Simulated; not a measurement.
A relaxed cell of Si3Ni2Pt is given with its symmetry left out. The cell was found from a structure generator's guess, not taken from experiment.

The calculation used DFT PBE, scalar-relativistic, plane waves, PAW. Cutoff 420 eV, Γ-centred mesh, Gaussian smearing, no spin polarisation.

```yaml
crystal:
  lattice:
    - [3.32138, 0.00000, 0.00000]
    - [0.00000, 9.56807, 0.00000]
    - [0.00000, 0.00000, 4.84277]
  atoms:
    - { symbol: Si, position: [0.50000, 0.32313, 0.84412] }
    - { symbol: Si, position: [0.50000, 0.67687, 0.84412] }
    - { symbol: Si, position: [0.50000, 0.00000, 0.83622] }
    - { symbol: Si, position: [0.00000, 0.17687, 0.15588] }
    - { symbol: Si, position: [0.00000, 0.50000, 0.16378] }
    - { symbol: Si, position: [0.00000, 0.82313, 0.15588] }
    - { symbol: Ni, position: [0.50000, 0.33280, 0.33354] }
    - { symbol: Ni, position: [0.50000, 0.66720, 0.33354] }
    - { symbol: Ni, position: [0.00000, 0.16720, 0.66646] }
    - { symbol: Ni, position: [0.00000, 0.83280, 0.66646] }
    - { symbol: Pt, position: [0.50000, 0.00000, 0.33615] }
    - { symbol: Pt, position: [0.00000, 0.50000, 0.66385] }
```

Energies over the elements count from the elements' standard structures at the same level, with no fitted energy shifts.

Question: What space group does it have?

Answer: Pmmn (No. 59). Conventional cell: a = 3.321 Å, b = 9.568 Å, c = 4.843 Å. Si on a site of symmetry m has 4 Ni at 2.37–2.47 Å, 2 Pt at 2.53 Å, 2 Si at 2.64 Å and 2 Si at 2.83 Å; around Si on a site of symmetry mm2 lie 2 Pt at 2.42 Å, 4 Ni at 2.45 Å and 4 Si at 2.83 Å; around Ni lie 6 Si at 2.37–2.47 Å, 2 Ni at 2.80 Å and 2 Pt at 2.81 Å; around Pt lie 6 Si at 2.42–2.53 Å and 4 Ni at 2.81 Å.

Question: How far does it lie from the elements in energy?

Answer: −0.47 eV/atom. It lies below the elements, which doesn't yet make it stable against other compounds or structures.

Question: Is it a metal?

Answer: Yes, bands cross the Fermi level on the 12×4×8 mesh.

The last run used a 12×4×8 mesh (in the run's order of axes) for its 12-atom cell and Gaussian smearing of 0.10 eV. Spin–orbit coupling, which can matter for Pt, is left out. Trial moments died out on the coarse mesh, so the last step has no spin; another magnetic start might hold. A later test with randomly moved atoms came back to the same energy, though modes that don't fit the test's cell weren't probed.

Wall times with 12 atoms in the input, where recorded: PBE single point, 20 s; PBE cell relaxation (2 runs), 88 s to 2.3 min each. They ran on 4 threads of Intel Xeon Platinum 8488C (Sapphire Rapids). Launch command: `dft run input.yaml --threads 4 --pin off --max-ram 8192MiB --backend cpu --events-out ev --progress --plain --runs-dir out`. Each time covers all that its run computed. The hosts were shared with other jobs. The program was a development build.
